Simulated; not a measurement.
One element of this relaxed crystal is hidden as X:

```
cell (Å)
  0.000 2.913 2.913
  2.913 0.000 2.913
  2.913 2.913 0.000
  Y 0.5000 0.5000 0.5000
  X 0.0000 0.0000 0.0000
```

All-electron LAPW under PBE, scalar-relativistic and without spin polarisation, finds it within 0.01 GPa of zero pressure, with a formation energy of -1.57 eV/atom from the elements, no gap. The structure needn't be the ground state.

Which element is X?

As, which makes the crystal YAs. Other candidates weren't computed, and some may come near.

Cost: of two timed runs behind this (inputs of 2 atoms), the shorter took 5.9 s of wall time and the longer 30 s, on one thread of Arm Neoverse V1. The hosts were shared with other jobs. The program was a development build.
